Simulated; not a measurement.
Every step of a relaxation of TiAu

DFT, PBE, all-electron LAPW, non-relativistic; a Γ-centred 13×13×13 k mesh, Fermi–Dirac smearing of 0.05 eV, no spin polarisation. The run relaxes cell and atoms at a target pressure of 0 GPa.

Command: `dft run input.yaml --threads 1 --pin off --max-ram 2048MiB --backend cpu --events-out ev --progress --plain --runs-dir out` It took 110 s on 1 thread of Arm Neoverse V2 (shared host), peak memory 0.51 GiB.

```yaml
crystal:
  lattice:
    - [3.2637305907, 0.0, 0.0]
    - [0.0, 3.2637305907, 0.0]
    - [0.0, 0.0, 3.2637305907]
  atoms:
    - { symbol: Ti, position: [0.5, 0.5, 0.5] }
    - { symbol: Au, position: [0.0, 0.0, 0.0] }
kpoints:
  mp_grid: { grid: [13, 13, 13] }
scf:
  occupations: { method: fermi_dirac, width: 0.05 }
hamiltonian:
  xc: pbe
  pseudopotentials:
    kind: all_electron
    lapw: { basis_error: 0.0005 }
    relativity: none
output:
  forces: true
  stress: true
  eigenvalues: true
relax:
  f_tol: 0.005
  max_steps: 20
  cell: {}
```

Each step lists its free energy a cell above the last geometry, the pressure, the cell vectors (Å), and Cartesian positions (Å) with forces (eV/Å).

The first step:

```
step 1  dF = 194.93 meV  P = 15.77 GPa
  cell 3.2637 0.0000 0.0000  0.0000 3.2637 0.0000  0.0000 0.0000 3.2637
  Ti 1.6319 1.6319 1.6319   0.0000 0.0000 0.0000
  Au 0.0000 0.0000 0.0000   0.0000 0.0000 0.0000
```

Problem. Where does the relaxation end, and by which steps?

Solution. After 4 geometries, with conventional a, b, c = 3.398, 3.398, 3.398 Å, at 19.609 Å³/atom (+12.81 % against the start) in space group Pm-3m, with a shortest distance of 2.942 Å. The further steps:
```
step 2  dF = 5.87 meV  P = -2.07 GPa
  cell 3.4228 0.0000 0.0000  0.0000 3.4228 0.0000  0.0000 0.0000 3.4228
  Ti 1.7114 1.7114 1.7114   0.0000 0.0000 0.0000
  Au 0.0000 0.0000 0.0000   0.0000 0.0000 0.0000
step 3  dF = 0.26 meV  P = -0.46 GPa
  cell 3.4027 0.0000 0.0000  0.0000 3.4027 0.0000  0.0000 0.0000 3.4027
  Ti 1.7014 1.7014 1.7014   0.0000 0.0000 0.0000
  Au 0.0000 0.0000 0.0000   0.0000 0.0000 0.0000
step 4  dF = 0.00 meV  P = -0.01 GPa
  cell 3.3975 0.0000 0.0000  0.0000 3.3975 0.0000  0.0000 0.0000 3.3975
  Ti 1.6988 1.6988 1.6988   0.0000 0.0000 0.0000
  Au 0.0000 0.0000 0.0000   0.0000 0.0000 0.0000
step 5  dF = 0.00 meV  P = -0.01 GPa  (same geometry on a basis chosen anew; earlier energies don't compare to the last digit)
  cell 3.3975 0.0000 0.0000  0.0000 3.3975 0.0000  0.0000 0.0000 3.3975
  Ti 1.6988 1.6988 1.6988   0.0000 0.0000 0.0000
  Au 0.0000 0.0000 0.0000   0.0000 0.0000 0.0000
```
